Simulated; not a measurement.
All numbers below come from an electronic-structure code, DFT PBE, scalar-relativistic, plane waves, PAW. All cells share a 420 eV cutoff and Γ-centred k meshes spaced at most about 0.3 Å⁻¹ (about 0.25 or finer for metals, 2π included). No spin polarisation.

These are static total energies at zero pressure.

Two forms of Tl2SbBr2Cl were relaxed alike.

A.

```
Tl Sb Br Cl
1.0
     5.13717    0.00000    0.00000
     0.00000   11.43956    0.00000
     0.00000    0.00000    4.11458
Tl Sb Br Cl
2 1 2 1
Direct
  0.00000 0.50000 0.11015
  0.50000 0.00000 0.36014
  0.50000 0.50000 0.61169
  0.50000 0.30511 0.20481
  0.50000 0.69489 0.20481
  0.00000 0.00000 0.82102
```

B.

```
Tl Sb Br Cl
1.0
     2.05180    1.18461   14.37111
    -2.05180    1.18461   14.37111
     0.00000   -2.36922   14.37111
Tl Sb Br Cl
2 1 2 1
Direct
  0.28380 0.28380 0.28380
  0.71620 0.71620 0.71620
  0.50000 0.50000 0.50000
  0.43531 0.43531 0.43531
  0.56469 0.56469 0.56469
  0.00000 0.00000 0.00000
```

Task: Which is lower in energy, and by how much?

Result: B is lower, by 65 meV/atom. A has space group Pmm2 (No. 25), 40.3 Å³/atom and no gap on its mesh; B has space group R-3m (No. 166), 34.9 Å³/atom and no gap. The shortest distance is 2.79 Å (Sb–Br) in A and 2.79 Å (Sb–Br) in B. The denser one is the lower, and pressure would at first widen the difference. In A, Tl on its first site has 4 Sb at 3.29 Å, 4 Br at 3.42 Å and 2 Tl at 4.11 Å; Sb has 2 Br at 2.79 Å, 4 Tl at 3.29 Å and 2 Br at 3.31 Å; Br is surrounded by 1 Sb at 2.79 Å, 1 Sb at 3.31 Å and 3 Tl at 3.42–3.55 Å; Cl is surrounded by 2 Tl at 3.19 Å and 2 Tl at 3.39 Å; 1 more site not described. In B, Tl has 3 Cl at 3.19 Å and 3 Br at 3.27 Å; around Sb lie 2 Br at 2.79 Å; Br has 1 Sb at 2.79 Å and 3 Tl at 3.27 Å; Cl is surrounded by 6 Tl at 3.19 Å. Both come from invented guesses.

These runs have no spin–orbit coupling, which can matter for Sb and Tl. The zero gap of Pmm2, R-3m may come from the functional, which often closes small gaps. Cells relaxed within their symmetry can be saddle points.
